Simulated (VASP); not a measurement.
# Si8H in VASP: work function with PBE+D3(BJ)

Aim: the work function of Si8H with PBE+D3(BJ).

Program: VASP 6.6.1. These are calculated values, not measurements. Logs are shortened: lines on timing, memory, paths and dates and some standing lists are left out, and cuts for length are marked.

### Step 1. The slab as given

The cell holds a slab with vacuum, 9 atoms: a = 3.832 Å, b = 3.832 Å, c = 30.340 Å, α = 90.00°, β = 90.00°, γ = 120.00°.

The cell was built by a generator and needn't be a form met in nature.

### Step 2. Work function, PBE+D3(BJ)

Input file INCAR:

```
SYSTEM = Si8H
PREC = Accurate
ENCUT = 520
EDIFF = 1E-6
ISMEAR = 0
SIGMA = 0.05
LREAL = .False.
LASPH = .True.
NELM = 60
ALGO = Fast
ISIF = 2
LWAVE = .False.
LCHARG = .True.
LDIPOL = .True.
IDIPOL = 3
DIPOL = 0.5 0.5 0.501
GGA = PE
IVDW = 12
LELF = .True.
LVHAR = .True.
LVACPOTAV = .True.
```

Input file KPOINTS:

```
regular mesh
0
Gamma
  10 10 1
  0 0 0
```

Input file POSCAR:

```
Si8H                                    
1.0
    3.8324339100      0.0000000000      0.0000000000
   -1.9162169100      3.3189851700      0.0000000000
    0.0000000000      0.0000000000     30.3404233700
  Si              H             
     8     1
Direct
     0.0000000000000000    0.0000000000000000    0.3580612772019017
     0.6666669999999968    0.3333330000000032    0.3833051210450780
     0.6666669999999968    0.3333330000000032    0.4606341329342596
     0.3333330000000032    0.6666669999999968    0.4864303851686811
     0.3333330000000032    0.6666669999999968    0.5640058703092158
     0.0000000000000000    0.0000000000000000    0.5892921728497479
     0.0000000000000000    0.0000000000000000    0.6672596279758292
     0.6666669999999968    0.3333330000000032    0.6879540131312720
     0.0000000000000000    0.0000000000000000    0.3085064193840076
```

Potentials or basis: VASP PAW PBE potentials, release 64 (Si, H).

Run with:

```
cat potpaw_PBE.64/Si/POTCAR potpaw_PBE.64/H/POTCAR > POTCAR
mpirun -np 1 vasp_std > vasp.out
```

OUTCAR:

```text
SYSTEM = Si8H
   PREC = Accurate
   ENCUT = 520
   EDIFF = 1E-6
   ISMEAR = 0
   LREAL = .False.
   LASPH = .True.
   NELM = 60
   ISIF = 2
   GGA = PE
   IVDW = 12
 IVDW          = 12

 ion  position               nearest neighbor table
   1  0.000  0.000  0.358-   9 1.50   2 2.34   2 2.34   2 2.34
   2  0.667  0.333  0.383-   1 2.34   1 2.34   1 2.34   3 2.35
   3  0.667  0.333  0.461-   2 2.35   4 2.35   4 2.35   4 2.35
   4  0.333  0.667  0.486-   3 2.35   3 2.35   3 2.35   5 2.35
   5  0.333  0.667  0.564-   6 2.34   6 2.34   6 2.34   4 2.35
   6  0.000  0.000  0.589-   5 2.34   5 2.34   5 2.34   7 2.37
   7  0.000  0.000  0.667-   8 2.30   8 2.30   8 2.30   6 2.37
   8  0.667  0.333  0.688-   7 2.30   7 2.30   7 2.30
   9  0.000  0.000  0.309-   1 1.50

  LATTYP: Found a hexagonal cell.
 ALAT       =     3.8324339100
 C/A-ratio  =     7.9167505774

  Lattice vectors:

 A1 = (   3.8324339100,   0.0000000000,   0.0000000000)
 A2 = (  -1.9162169100,   3.3189851700,   0.0000000000)
 A3 = (   0.0000000000,   0.0000000000,  30.3404233700)

Analysis of symmetry for initial positions (statically):
=====================================================================
 Subroutine PRICEL returns:
 Original cell was already a primitive cell.

 Routine SETGRP: Setting up the symmetry group for a
 hexagonal supercell.

 Subroutine GETGRP returns: Found  6 space group operations
 (whereof  6 operations were pure point group operations)
 out of a pool of 24 trial point group operations.

The static configuration has the point symmetry C_3v.

Analysis of symmetry for dynamics (positions and initial velocities):
=====================================================================
 Subroutine PRICEL returns:
 Original cell was already a primitive cell.

 Routine SETGRP: Setting up the symmetry group for a
 hexagonal supercell.

 Subroutine GETGRP returns: Found  6 space group operations
 (whereof  6 operations were pure point group operations)
 out of a pool of 24 trial point group operations.

The dynamic configuration has the point symmetry C_3v.

 Subroutine INISYM returns: Found  6 space group operations
 (whereof  6 operations are pure point group operations),
 and found     1 'primitive' translations

----------------------------------------------------------------------------------------

                                     Primitive cell

  volume of cell :     385.9239

  direct lattice vectors                    reciprocal lattice vectors
     3.832433910  0.000000000  0.000000000     0.260930788  0.150648455  0.000000000
    -1.916216910  3.318985170  0.000000000     0.000000000  0.301296917  0.000000000
     0.000000000  0.000000000 30.340423370     0.000000000  0.000000000  0.032959329

  length of vectors
     3.832433910  3.832433927 30.340423370     0.301296919  0.301296917  0.032959329

  position of ions in fractional coordinates (direct lattice)
     0.000000000  0.000000000  0.358061277
     0.666667000  0.333333000  0.383305121
     0.666667000  0.333333000  0.460634133
     0.333333000  0.666667000  0.486430385
     0.333333000  0.666667000  0.564005870
     0.000000000  0.000000000  0.589292173
     0.000000000  0.000000000  0.667259628
     0.666667000  0.333333000  0.687954013
     0.000000000  0.000000000  0.308506419

  ion indices of the primitive-cell ions
   primitive index   ion index
                 1           1
                 2           2
                 3           3
                 4           4
                 5           5
                 6           6
                 7           7
                 8           8
                 9           9

----------------------------------------------------------------------------------------

 KPOINTS: regular mesh

Automatic generation of k-mesh.
 Grid dimensions read from file:
 generate k-points for:   10   10    1

 Generating k-lattice:

  Cartesian coordinates                     Fractional coordinates (reciprocal lattice)
     0.026093079  0.015064846  0.000000000     0.100000000  0.000000000  0.000000000
     0.000000000  0.030129692  0.000000000     0.000000000  0.100000000  0.000000000
     0.000000000  0.000000000  0.032959329     0.000000000  0.000000000  1.000000000

  Length of vectors
     0.030129692  0.030129692  0.032959329

  Shift w.r.t. Gamma in fractional coordinates (k-lattice)
     0.000000000  0.000000000  0.000000000

 Subroutine IBZKPT returns following result:
 ===========================================

 Found     14 irreducible k-points:

 Following reciprocal coordinates:
            Coordinates               Weight
  0.000000  0.000000  0.000000      1.000000
  0.100000  0.000000  0.000000      6.000000
  0.200000  0.000000  0.000000      6.000000
  0.300000  0.000000  0.000000      6.000000
  0.400000  0.000000  0.000000      6.000000
  0.500000 -0.000000  0.000000      3.000000
  0.100000  0.100000  0.000000      6.000000
  0.200000  0.100000  0.000000     12.000000
  0.300000  0.100000  0.000000     12.000000
  0.400000  0.100000  0.000000     12.000000
  0.200000  0.200000  0.000000      6.000000
  0.300000  0.200000  0.000000     12.000000
  0.400000  0.200000  0.000000      6.000000
  0.300000  0.300000  0.000000      6.000000
   k-points           NKPTS =     14   k-points in BZ     NKDIM =     14   number of bands    NBANDS=     21
   number of dos      NEDOS =    301   number of ions     NIONS =      9
   total plane-waves  NPLWV = 216000
   dimension x,y,z NGX =    30 NGY =   30 NGZ =  240
   dimension x,y,z NGXF=    60 NGYF=   60 NGZF=  480
   ions per type =               8   1
   NGX,Y,Z   is equivalent  to a cutoff of  13.01, 13.01, 13.15 a.u.
   NGXF,Y,Z  is equivalent  to a cutoff of  26.03, 26.03, 26.30 a.u.
 SYSTEM =  Si8H
   PREC   = accura    normal or accurate (medium, high low for compatibility)
   ISTART =      0    job   : 0-new  1-cont  2-samecut
   ICHARG =      2    charge: 1-file 2-atom 10-const
   ISPIN  =      1    spin polarized calculation?
   LNONCOLLINEAR =      F non collinear calculations
   LSORBIT =      F    spin-orbit coupling
   LASPH  =      T    aspherical Exc in radial PAW
   ENCUT  =  520.0 eV  38.22 Ry    6.18 a.u.   7.13  7.13 56.41*2*pi/ulx,y,z
   NELM   =     60;   NELMIN=  2; NELMDL= -5     # of ELM steps
   EDIFF  = 0.1E-05   stopping-criterion for ELM
   LREAL  =      F    real-space projection
   EDIFFG = 0.1E-04   stopping-criterion for IOM
   NSW    =      0    number of steps for IOM
   IBRION =     -1    ionic relax: 0-MD 1-quasi-New 2-CG
   NFREE  =      0    steps in history (QN), initial steepest desc. (CG)
   ISIF   =      2    stress and relaxation
   ISYM   =      2    0-nonsym 1-usesym 2-fastsym
   POTIM  = 0.5000    time-step for ionic-motion
   TEBEG  =    0.0;   TEEND  =   0.0 temperature during run
   PSTRESS=    0.0 pullay stress
   NELECT =      33.0000    total number of electrons
   NUPDOWN=      -1.0000    fix difference up-down
   EMIN   =  10.00;   EMAX   =-10.00  energy-range for DOS
   EFERMI =   0.00;   METHOD = LEGACY
   ISMEAR =     0;   SIGMA  =   0.05  broadening in eV -4-tet -1-fermi 0-gaus
   EFERMI_NEDOS =   21; number of points for ismear=-14 and -15
   IALGO  =     68    algorithm
   IMIX   =      4    mixing-type and parameters
     AMIX     =   0.40;   BMIX     =  1.00
     AMIX_MAG =   1.60;   BMIX_MAG =  1.00
  volume/ion in A,a.u.               =      42.88       289.37
  Fermi-wavevector in a.u.,A,eV,Ry     =   0.721239  1.362943  7.077547  0.520185
  Thomas-Fermi vector in A             =   1.810895
   LORBIT       =      0    0 simple, 1 ext, 2 COOP (PROOUT), +10 PAW based schemes
   GGA     = PE    functional components
   LHFCALC =     F    Hartree Fock is set to
   AEXX    =    0.0000 exact exchange contribution
   IVDW    =    12    specifies the selected vdW correction
   LEPSILON=     F    determine dielectric tensor
   LRPA    =     F    only Hartree local field effects (RPA)
 non-spin polarized calculation
 RMM-DIIS sequential band-by-band and
 Gauss-broadening in eV      SIGMA  =   0.05
  energy-cutoff  :      520.00
  volume of cell :      385.92
 maximum number of plane-waves:     10461
 NGX is ok and might be reduce to    30
   NGX = 15   NGY = 15   NGZ =113

 dipolmoment           0.000000      0.000000     -0.003245 electrons x Angstroem

 number of electron      33.0000003 magnetization

 dipolmoment           0.000000      0.000000      0.014668 electrons x Angstroem

 Free energy of the ion-electron system (eV)
  ---------------------------------------------------
  ext. energy  EPLUGINS =         0.00000000
  ---------------------------------------------------
  free energy    TOTEN  =       -45.38162798 eV

  energy without entropy =      -45.37662111  energy(sigma->0) =      -45.37912455

 E-fermi :  -0.0878     XC(G=0):  -4.4492

 val. band max:       -0.1499936899   @ k =   0.3000   0.2000   0.0000
 cond. band min:      -0.0827977369   @ k =   0.3000   0.0000   0.0000
 fundamental gap:      0.0671959530
 Fermi energy:        -0.0877824317

 k-point     1 :       0.0000    0.0000    0.0000
  band No.  band energies     occupation
      1     -12.1745      2.00000
      2     -11.7238      2.00000
      3     -11.0221      2.00000
      4     -10.2741      2.00000
      5      -6.9098      2.00000
      6      -5.6228      2.00000
[... 13 lines left out ...]
     20       1.9993      0.00000
     21       2.5665      0.00000

 k-point     2 :       0.1000    0.0000    0.0000
  band No.  band energies     occupation
      1     -12.0577      2.00000
      2     -11.6079      2.00000
      3     -10.9073      2.00000
      4     -10.1583      2.00000
      5      -6.8580      2.00000
      6      -5.5837      2.00000
[... 13 lines left out ...]
     20       2.2819      0.00000
     21       2.5654      0.00000

 k-point     3 :       0.2000    0.0000    0.0000
  band No.  band energies     occupation
      1     -11.7114      2.00000
      2     -11.2650      2.00000
      3     -10.5687      2.00000
      4      -9.8168      2.00000
      5      -6.7674      2.00000
      6      -5.5710      2.00000
[... 13 lines left out ...]
     20       2.1591      0.00000
     21       2.4683      0.00000

 k-point     4 :       0.3000    0.0000    0.0000
  band No.  band energies     occupation
      1     -11.1524      2.00000
      2     -10.7154      2.00000
      3     -10.0323      2.00000
      4      -9.2775      2.00000
      5      -6.9233      2.00000
      6      -6.0620      2.00000
[... 13 lines left out ...]
     20       1.8941      0.00000
     21       2.1241      0.00000

 k-point     5 :       0.4000    0.0000    0.0000
  band No.  band energies     occupation
      1     -10.4349      2.00000
      2     -10.0338      2.00000
      3      -9.4127      2.00000
      4      -8.6893      2.00000
      5      -7.5042      2.00000
      6      -6.9717      2.00000
[... 13 lines left out ...]
     20       1.5440      0.00000
     21       1.6972      0.00000
[... 142 lines left out ...]
     20       3.1706      0.00000
     21       3.2292      0.00000

 k-point    12 :       0.3000    0.2000    0.0000
  band No.  band energies     occupation
      1     -10.1180      2.00000
      2      -9.7293      2.00000
      3      -9.1282      2.00000
      4      -8.3983      2.00000
      5      -7.6499      2.00000
      6      -7.0307      2.00000
[... 13 lines left out ...]
     20       2.8763      0.00000
     21       3.0985      0.00000

 k-point    13 :       0.4000    0.2000    0.0000
  band No.  band energies     occupation
      1      -9.5559      2.00000
      2      -9.3330      2.00000
      3      -8.9416      2.00000
      4      -8.3487      2.00000
      5      -7.7835      2.00000
      6      -7.1385      2.00000
[... 13 lines left out ...]
     20       2.5462      0.00000
     21       2.9744      0.00000

 k-point    14 :       0.3000    0.3000    0.0000
  band No.  band energies     occupation
      1      -9.4154      2.00000
      2      -9.1539      2.00000
      3      -8.8233      2.00000
      4      -8.3493      2.00000
      5      -7.7293      2.00000
      6      -7.2630      2.00000
[... 13 lines left out ...]
     20       2.4511      0.00000
     21       3.4074      0.00000

------------------------ aborting loop because EDIFF is reached ----------------------------------------

 Edisp (eV)   -2.25749

 E8    (eV) :    -0.9526

  FORCE on cell =-STRESS in cart. coord.  units (eV):
  Direction    XX          YY          ZZ          XY          YZ          ZX
  --------------------------------------------------------------------------------------
  -------------------------------------------------------------------------------------
  Total       0.87955     0.87955    -0.05082     0.00000     0.00000    -0.00000
  in kB       3.65149     3.65149    -0.21096     0.00000     0.00000    -0.00000
  external pressure =        2.36 kB  Pullay stress =        0.00 kB

 VOLUME and BASIS-vectors are now :
 -----------------------------------------------------------------------------
  energy-cutoff  :      520.00
  volume of cell :      385.92
      direct lattice vectors                 reciprocal lattice vectors
     3.832433910  0.000000000  0.000000000     0.260930788  0.150648455  0.000000000
    -1.916216910  3.318985170  0.000000000     0.000000000  0.301296917  0.000000000
     0.000000000  0.000000000 30.340423370     0.000000000  0.000000000  0.032959329

 POSITION                                       TOTAL-FORCE (eV/Angst)
 -----------------------------------------------------------------------------------
      0.00000      0.00000     10.86373         0.000000     -0.000000     -0.002720
      1.91622      1.10633     11.62964        -0.000000      0.000000     -0.003151
      1.91622      1.10633     13.97583        -0.000000      0.000000      0.001656
     -0.00000      2.21266     14.75850         0.000000     -0.000000     -0.000169
     -0.00000      2.21266     17.11218        -0.000000     -0.000000      0.001579
      0.00000      0.00000     17.87937        -0.000000     -0.000000     -0.000500
      0.00000      0.00000     20.24494         0.000000     -0.000000     -0.002415
      1.91622      1.10633     20.87282         0.000000     -0.000000      0.000637
      0.00000      0.00000      9.36022        -0.000000     -0.000000      0.005083
 -----------------------------------------------------------------------------------
    total drift:                               -0.000065      0.000037      0.000395

  FREE ENERGIE OF THE ION-ELECTRON SYSTEM (eV)
  ---------------------------------------------------
  free  energy   TOTEN  =       -47.6391169256 eV

  energy  without entropy=      -47.6341100545  energy(sigma->0) =      -47.63661349

 vacuum level on the upper side and lower side of the slab         4.501         4.291
```

Wall time 2.4 min (1 thread of Intel Xeon 6975P-C (Granite Rapids), shared host); peak memory 0.48 GiB.

What came out:

* Free energy: -47.6391 eV
* Largest force: 0.005 eV/Å
* Band gap on the k mesh: none (metal or under the smearing width)
* Dispersion energy per atom: -0.251 eV
* Work function of the upper face: 4.59 eV
* Work function of the lower face: 4.38 eV

Forces on the atoms (eV/Å):
```
Si   0.000  0.000 -0.003
Si   0.000  0.000 -0.003
Si   0.000  0.000  0.002
Si   0.000  0.000  0.000
Si   0.000  0.000  0.002
Si   0.000  0.000 -0.001
Si   0.000  0.000 -0.002
Si   0.000  0.000  0.001
H    0.000  0.000  0.005
```

Levels at points of the mesh, in eV from the Fermi level:
| k point | band 13 | band 14 | band 15 | band 16 | band 17 | band 18 | band 19 | band 20 |
| --- | --- | --- | --- | --- | --- | --- | --- | --- |
| (0.00, 0.00, 0.00) | -0.73 | -0.73 | -0.38 | -0.38 | 0.40 | 1.42 | 1.72 | 2.09 |
| (0.50, 0.00, 0.00) | -2.63 | -2.23 | -2.10 | -1.62 | -0.21 | 0.62 | 1.02 | 1.35 |
